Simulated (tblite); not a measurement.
## ZnSnN₂: one setting at a time in tblite

Simulated with tblite 0.8.0. This is a test of settings. The cell was built from a prototype and was relaxed with r2SCAN in plane waves (unnamed code). It may be hypothetical. All runs are without spin polarisation.

Space group P3m1 (No. 156), trigonal; a = 3.388 Å, c = 5.465 Å in the conventional setting, 13.58 Å³ an atom. Zn has 4 N at 2.03–2.10 Å; Sn has 4 N at 2.02–2.11 Å; N has 1 Zn at 2.10 Å and 3 Sn at 2.11 Å; N has 1 Sn at 2.02 Å and 3 Zn at 2.03 Å.

The base run uses GFN1-xTB on a cluster of 72 atoms.

```python
import json
from ase import Atoms
from ase.build import make_supercell
from ase.units import Bohr, GPa, Hartree
from tblite.interface import Calculator

atoms = Atoms(['Zn', 'Sn', 'N', 'N'],
              cell=[[3.38846837, 0.0, 0.0], [-1.69423419, 2.93449969, 0.0], [0.0, 0.0, 5.46457452]],
              scaled_positions=[[0.333333333, 0.666666667, -0.015769146], [0.666666667, 0.333333333, 0.514101876], [0.333333333, 0.666666667, 0.368533693], [0.666666667, 0.333333333, 0.883133577]],
              pbc=True)
cluster = make_supercell(atoms, [[3, 0, 0], [0, 3, 0], [0, 0, 2]])
calc = Calculator('GFN1-xTB', cluster.numbers, cluster.positions / Bohr, lattice=cluster.cell[:] / Bohr, periodic=cluster.pbc)
calc.set('temperature', 0.02 / Hartree)
calc.set('max-iter', 150)
res = calc.singlepoint()
levels = res.get('orbital-energies') * Hartree
nv = round(res.get('orbital-occupations').sum() / 2)
cells = len(cluster) // len(atoms)
out = {'energy_per_cell': res.get('energy') * Hartree / cells, 'homo': levels[nv - 1], 'lumo': levels[nv],
       'stress': (-res.get('virial') * Hartree / cluster.get_volume() / GPa).tolist(), 'charges': res.get('charges')[:len(atoms)].tolist(), 'electrons': 2 * nv / cells}
json.dump(out, open('results.json', 'w'))
for key, value in out.items():
    print(key, value)
```

Command: `python run.py`. It took 3.2 s on 1 thread of Arm Neoverse V2, with other jobs on the host, peak memory 0.11 GiB.

It converged with no gap at the points read and a pressure of 0.26 GPa (positive in compression). xTB was fitted to molecules, so gaps, charges and pressures of solids can be far off.

Each further run moved one setting: mixer-damping (damping of the charge mixer); temperature (electronic temperature in eV); accuracy (scale of the thresholds); cluster (size of the cluster in conventional cells). Changes are from the base run, which isn't itself converged in every setting; energies of another Hamiltonian, functional, basis or charge aren't compared, and those at a high electronic temperature are mostly its entropy term.

| setting | how it ended | gap change (eV) | energy change (meV/atom) | pressure change (GPa) | time (s) |
| --- | --- | --- | --- | --- | --- |
| mixer-damping = 0.1 | converged | 0.00 | 0.0 | 0.00 | 3.3 |
| temperature = 0.001 | converged | 0.00 | 0.8 | 0.00 | 3.3 |
| temperature = 0.1 | converged | 0.00 | -6.1 | 0.02 | 3.2 |
| accuracy = 1000.0 (poor on purpose) | converged | 0.00 | -0.1 | 0.00 | 1.6 |
| cluster = 1x1x1 (poor on purpose) | converged | 0.04 | 2836.3 | 39.12 | 0.65 |

mixer-damping = 0.1 changes nothing that matters here. temperature = 0.001 changes nothing that matters here. accuracy = 1000.0 changes nothing that matters here.

No spin-orbit coupling is included; it can move band edges with weight on the heavy atoms by tenths of an eV.
